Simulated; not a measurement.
input.yaml:

```yaml
crystal:
  lattice:
    - [0.0, 3.7660222917, 3.7660222917]
    - [3.7660222917, 0.0, 3.7660222917]
    - [3.7660222917, 3.7660222917, 0.0]
  atoms:
    - { symbol: La, position: [0.0, 0.0, 0.0] }
    - { symbol: Br, position: [0.5, 0.5, 0.5] }
    - { symbol: Br, position: [0.25, 0.25, 0.25] }
    - { symbol: Br, position: [0.75, 0.75, 0.75] }
basis:
  ecutwfc: 420
  ecutrho_ratio: 4
kpoints:
  mp_grid: { grid: [8, 8, 8] }
hamiltonian:
  xc: pbe
scf:
  occupations: { method: gaussian, width: 0.05 }
output:
  forces: true
  stress: true
  eigenvalues: true
```

Launched as:
```sh
dft run input.yaml --threads 2 --pin off --max-ram 2662MiB --backend cpu --events-out ev --progress --plain --runs-dir out
```

This is a trial structure; measured cells of the compound in the Crystallography Open Database are in space group P63/m.

What the program printed, in part:

```
Pseudopotentials: kind: paw
Pseudopotential: La, paw, valence charge 11, recommended cutoff 420 eV (normal), La.paw
Pseudopotential: Br, paw, valence charge 7, recommended cutoff 420 eV (normal), Br.paw
Crystal: 4 atoms, lattice volume = 106.826 Å³
Basis set: ecut = 420 eV, 2085 PW (Γ), exchange–correlation on 72×72×72 points (8 copies of the dense FFT grid, shifted against one another)
Bands: 20, of which v1, the nominal top of the filled ones, is band 16 counted from 1 (15 counted from 0)
Symmetry: 48 space group operations
Space group: Fm-3m (ITA 225), of the structure as read, at distance tolerance 4.7e-5 Å
k-points: 29 of 512
Initial density: superposition of atomic densities (neutral atoms: chi_scale 0, normalization atom), corrected by the library's trained network
Initial wavefunctions: pseudopotential atomic-orbital guess
Functional: x = pbe(κ = 0.804, μ = 0.21951), c = pbe(β = 0.06672)
```

```
SCF iter   1: F=—  HF=-14606.061235 eV  |F-HF|=—  |Δ(HF+E_count)|=         —  Δρ=2.41e-3  dr2=9.43e-3
SCF iter   2: F=—  HF=-14606.059055 eV  |F-HF|=—  |Δ(HF+E_count)|=   2.18e-3  Δρ=1.16e-3  dr2=1.29e-3
SCF iter   3: F=—  HF=-14606.059390 eV  |F-HF|=—  |Δ(HF+E_count)|=   3.34e-4  Δρ=5.75e-4  dr2=1.79e-4
SCF iter   4: F=—  HF=-14606.059883 eV  |F-HF|=—  |Δ(HF+E_count)|=   4.94e-4  Δρ=3.27e-4  dr2=1.93e-4
SCF iter   5: F=—  HF=-14606.059892 eV  |F-HF|=—  |Δ(HF+E_count)|=   8.76e-6  Δρ=6.27e-5  dr2=1.75e-6
SCF iter   6: F=—  HF=-14606.059918 eV  |F-HF|=—  |Δ(HF+E_count)|=   2.58e-5  Δρ=1.87e-5  dr2=1.82e-7
SCF iter   7: F=-14606.059918 eV  HF=-14606.059918 eV  |F-HF|=3.90e-9  |Δ(HF+E_count)|=   4.97e-7  Δρ=2.12e-6  dr2=4.15e-9
```

```
SCF 1 converged in 7 iterations: F = -14606.059918 eV  dr2 = 4.15e-9
SCF converged after 7 iterations
Free energy (F): -14606.059918 eV
E sigma→0 (E₀):  -14606.059918 eV
Fermi energy:    8.234257 eV
--- Forces (eV/Å), atoms counted from 1 ---
  atom   1  La     0.00000000     0.00000000     0.00000000
  atom   2  Br     0.00000000     0.00000000     0.00000000
  atom   3  Br     0.00000000     0.00000000     0.00000000
  atom   4  Br     0.00000000     0.00000000     0.00000000
--- Stress (GPa, compression-positive) ---
        1.008988       0.000000       0.000000
        0.000000       1.008988       0.000000
        0.000000       0.000000       1.008988
  P = ⅓ Tr σ = 1.0090 GPa (10.090 kbar)
```

In short (PBE): pressure 1.0 GPa, gap on the mesh 1.86 eV.

Run time: 1.8 s on 2 threads of Arm Neoverse V2, with other jobs on the host, peak memory 0.38 GiB.

Kohn–Sham gaps of semilocal functionals lie under measured ones, often by a third or more. These numbers lack spin–orbit coupling. A displaced or strained copy of the relaxed cell lay 0.6 meV/atom lower, so the structure isn't a true minimum at this level.
